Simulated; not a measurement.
The system is GaBi.

```
Ga Bi
1.0
     0.00000    2.99922    2.99922
     2.99922    0.00000    2.99922
     2.99922    2.99922    0.00000
Ga Bi
1 1
Direct
  0.00000 0.00000 0.00000
  0.50000 0.50000 0.50000
```

The cell was built by a generator and needn't be a form met in nature.

| Item | Value |
| --- | --- |
| Program | unnamed code |
| Task | relaxation of cell and atoms |
| Functional | RPBE |
| Potentials or basis | built-in PAW |
| Cutoff | 420 eV (not typed: the program's choice for these potentials) |
| k mesh | 8 × 8 × 8 |
| Occupations | fermi-dirac, width 0.05 eV |
| Spin | no spin polarisation |

At the start: volume 26.98 Å³/atom.

Problem. Where does the relaxation end?

Solution. It ends after 4 steps and the volume is 27.85 Å³/atom (+3.2 %); space group Fm-3m (No. 225, to 0.05 Å).

Step by step:
```tsv
step	energy change (eV)	largest force (eV/Å)	volume (Å³)
1	0.0000	0.0000	53.96
2	-0.0065	0.0000	56.18
3	-0.0072	0.0000	55.70
4	-0.0076	0.0000	55.70
```

Final structure:
```
Ga Bi
1.0
     0.00000    3.03121    3.03121
     3.03121    0.00000    3.03121
     3.03121    3.03121    0.00000
Ga Bi
1 1
Direct
  0.00000 0.00000 0.00000
  0.50000 0.50000 0.50000
```

Caveat: the plane-wave basis is chosen anew once the cell has moved, so the energies of steps on either side of that aren't comparable; the PAW data sets come from PBE, with cores solved anew for the run's functional, which leaves a small shift of forces and pressure.

Timing: a run of the RPBE cell relaxation behind this (2 atoms in its input) took 4.1 s of wall time on 2 threads of Arm Neoverse V2, with a peak memory of 0.33 GiB. The command was `dft run input.yaml --threads 2 --pin off --max-ram 5632MiB --backend cpu --events-out ev --progress --plain --runs-dir out`. The host was shared, so the time is rough. The program was a development build.
